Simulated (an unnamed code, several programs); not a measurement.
Ga2AsP as one 4-atom ordering (P3m1) on the wurtzite lattice, relaxed with r2SCAN in the unnamed code (plane waves, PAW): space group P3m1 (No. 156), trigonal; conventional cell a = 3.918 Å, c = 6.459 Å, 21.47 Å³ an atom. Around P lie 4 Ga at 2.37–2.39 Å; around As lie 4 Ga at 2.42–2.46 Å; around Ga lie 1 P at 2.37 Å and 3 As at 2.42 Å; around Ga lie 3 P at 2.39 Å and 1 As at 2.46 Å. The cell was then scaled with its shape and fractional coordinates held, which makes it stiffer than a relaxed compression. Values at 0 K without nuclear motion; spin polarisation is off, and the phase may be a hypothetical one.

```tsv
V (Å³/atom)	E (meV/atom)
20.182	21.48
21.470	0.00
22.114	4.56
22.759	17.28
```

Q: Pass a cubic E = c₀ + c₁u + c₂u² + c₃u³, with u = V − 21.631 Å³, through these points.

A: c₀ = 0.29, c₁ = +3.647, c₂ = 11.208, c₃ = -0.9665 (meV and Å³).

Q: Where is the minimum, and what bulk modulus follows?

A: dE/du = 0 at u = -0.159, so V₀ = 21.47 Å³. B = V₀ d²E/dV² = 21.47 × (2c₂ + 6c₃u) = 21.47 × 23.340 = 501 meV/Å³, and 1 meV/Å³ is 0.16022 GPa: 80 GPa. A third-order Birch-Murnaghan fit to all five points gives 21.47 Å³ and 80 GPa.

Q: Predict the energy and the pressure at the withheld volume, 20.826 Å³.

A: With u = -0.805: E ≈ 5.12 meV and P = −dE/dV ≈ +2.61 GPa. The run gives 5.07 meV and, from its stress, +2.59 GPa.

Run times: 5 of the runs behind this (r2SCAN single point; inputs of 4 atoms) took 7 to 8.6 s of wall time each (median 7.2 s), on 2 threads of Arm Neoverse V1. Launch command: `dft run input.yaml --threads 2 --pin off --max-ram 2764MiB --backend cpu --events-out ev --progress --plain --runs-dir out`. The hosts were shared with other jobs. The unnamed code was a development build.
